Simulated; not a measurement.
Settings compared: SrMg$_{2}$Sn$_{2}$

Run with:

```bash
dft run input.yaml --threads 1 --pin off --max-ram 2560MiB --backend cpu --events-out ev --progress --plain --runs-dir out
```

input.yaml:

```yaml
crystal:
  lattice:
    - [2.065091, 3.576842, 0.0]
    - [-2.065091, 3.576842, 0.0]
    - [0.0, -2.384561, 8.752891]
  atoms:
    - { symbol: Sn, position: [0.0, 0.0, 0.0] }
    - { symbol: Sn, position: [0.5831, 0.5831, 0.7493] }
    - { symbol: Mg, position: [0.3848, 0.3848, 0.1544] }
    - { symbol: Mg, position: [0.2, 0.2, 0.6] }
    - { symbol: Sr, position: [0.7918, 0.7918, 0.3754] }
  symmetry: { tolerance: 0.0003 }
kpoints:
  mp_grid: { grid: [5, 5, 5], shift: [0, 0, 0] }
magnetization:
  spin_polarized: false
scf:
  occupations: { method: cold, width: 0.0504 }
hamiltonian:
  pseudopotentials: { kind: paw }
  xc: pbe
basis:
  ecutwfc: 420
output:
  forces: true
  stress: true
  eigenvalues: true
```

Origin of the cell: a known structure type with other elements, at an estimated volume, so it need not be a known compound.

Output of this run (shortened):

```
Pseudopotentials: kind: paw
Pseudopotential: Sn, paw, valence charge 14, recommended cutoff 420 eV (normal), Sn.paw
Pseudopotential: Mg, paw, valence charge 10, recommended cutoff 420 eV (normal), Mg.paw
Pseudopotential: Sr, paw, valence charge 10, recommended cutoff 420 eV (normal), Sr.paw
Functional definition: PBE
  exchange = pbe_x(kappa = kappa, mu = beta*pi^2/3)
  correlation = pbe_c(beta = beta)
Crystal: 5 atoms, lattice volume = 129.307 Å³
Basis set: ecut = 420 eV, 2483 PW (Γ), exchange–correlation on 60×60×128 points (8 copies of the dense FFT grid, shifted against one another)
Bands: 35, of which v1, the nominal top of the filled ones, is band 29 counted from 1 (28 counted from 0)
Symmetry: 6 space group operations
Space group: R3m (ITA 160), of the structure as read, at distance tolerance 1.5e-3 Å
[… 7 lines left out …]
Initial density: superposition of atomic densities (neutral atoms: chi_scale 0, normalization atom), corrected by the library's trained network
Functional: x = pbe(κ = 0.804, μ = 0.219515), c = pbe(β = 0.066725)
SCF iter   1: F=—  HF=-19438.386125 eV  Δρ=4.61e-3  dr2=3.38e-1
SCF iter   2: F=—  HF=-19438.364467 eV  S|Δr|=    0.00e0  Δρ=2.79e-3  dr2=1.24e-1  defer=4
SCF iter   3: F=—  HF=-19438.350183 eV  S|Δr|=    0.00e0  Δρ=7.04e-4  dr2=2.88e-3  defer=20
SCF iter   4: F=—  HF=-19438.349877 eV  S|Δr|=    0.00e0  Δρ=3.18e-4  dr2=2.38e-4  defer=20
SCF iter   5: F=—  HF=-19438.349852 eV  S|Δr|=    0.00e0  Δρ=7.74e-5  dr2=1.22e-5  defer=20
SCF iter   6: F=—  HF=-19438.349851 eV  S|Δr|=    0.00e0  Δρ=2.43e-5  dr2=2.14e-6  defer=25
SCF iter   7: F=—  HF=-19438.349851 eV  S|Δr|=    0.00e0  Δρ=8.44e-6  dr2=1.52e-7  defer=25
SCF iter   8: F=-19438.349851 eV  HF=-19438.349851 eV  S|Δr|=    0.00e0  Δρ=3.13e-6  dr2=2.14e-8
SCF 1 converged in 8 iterations: F = -19438.349851 eV  dr2 = 2.14e-8
SCF converged after 8 iterations
Stability not checked: this state was not tested for a lower state beside it, because cold or Methfessel-Paxton smearing, or corrected tetrahedra, fill the levels in a way that the test cannot read (fill_not_monotonic; […]
Free energy (F): -19438.349851 eV
Harris-Foulkes:  -19438.349851 eV  (|F-HF|=1.35e-8)
Internal energy: -19438.348921 eV  (E = F + TS)
E sigma→0 (E₀):  -19438.349541 eV
Entropy (-TS):   -0.000931 eV (-0.186 meV/atom)
Fermi energy:    8.772091 eV
--- Per-component energies (eV) ---
  E_band       = -954.092585
  E_kinetic    = 775.294998
  E_local      = -5909.765827  (includes V_loc(G=0)·N_el)
  E_nonlocal   = 330.821336
  E_hartree    = 2542.609946
  E_xc         = -998.264198
  E_vxc        = -431.515854  (∫ρ·V_xc dr)
  E_paw        = -11550.597084  (= ΣΔE_a)
  E_vpaw       = -804.145594  (= ΣTr[D̂ρ^β])
  E_aug_tail   = -0.000007  (compensation charges beyond the density's cutoff)
  E_ewald      = -4628.448084
  E_smearing   = -0.000931  (= −TS)
  Σ components = -19438.349851   (vs F -19438.349851, Δ=0.00e0)
--- Forces (eV/Å), atoms counted from 1 ---
  atom   1  Sn    -0.000000    -0.000000    -0.867638
  atom   2  Sn    -0.000000     0.000000     0.950321
  atom   3  Mg     0.000000    -0.000000    -0.563203
  atom   4  Mg     0.000000     0.000000     0.397563
  atom   5  Sr    -0.000000     0.000000     0.082960
  max |Σ_I F_I| component: 2.11e-6 eV/Å
--- Stress (GPa, compression-positive) ---
       12.169246       0.000000       0.000000
        0.000000      12.169246      -0.000000
        0.000000      -0.000000       7.362021
  P = ⅓ Tr σ = 10.5668 GPa (105.668 kbar)
```

The same input was run again with these changes:

1. `basis.ecutwfc` 420 → "14.7 Ry"; `scf.occupations.method` cold → fermi_dirac; `scf.occupations.width` 0.0504 → 0.05
2. `basis.ecutrho_ratio` default → 4; `scf.n_extra_bands` default → 4
3. `basis.ecutrho_ratio` default → 6; `kpoints.mp_grid.shift` [0, 0, 0] → [0.5, 0.5, 0.5]; `scf.lower_state_search` default → light
4. `accuracy` default → medium

| run | end | SCF iterations | P (GPa) | max force component (eV/Å) | gap on mesh (eV) | moment (μB) | ΔE(σ→0) (meV/atom) |
| --- | --- | --- | --- | --- | --- | --- | --- |
| base | converged | 8 | 10.57 | 0.950 | none | – | 0 |
| 1 | converged | 8 | 11.12 | 0.674 | none | – | 2834.05 |
| 2 | converged | 8 | 10.57 | 0.950 | none | – | 0.00 |
| 3 | converged | 8 | 10.33 | 1.280 | none | – | 18.96 |
| 4 | converged | 8 | 10.57 | 0.950 | none | – | 0.00 |

Energies are compared only where functional, datasets, charge and starting cell are the same.

Not properties of the system: run 1 (too coarse or loose: `basis.ecutwfc` = "14.7 Ry").

Caveats of the base run: the k mesh is coarse if the cell is a metal.

Run 1: the cutoff lies below the datasets' advice.
Run 3: the k mesh keeps only part of the crystal's symmetry.

The base run ran for 8.7 s on 1 thread of Arm Neoverse V2, on a shared host, peak memory 0.36 GiB, from the program's own first density.
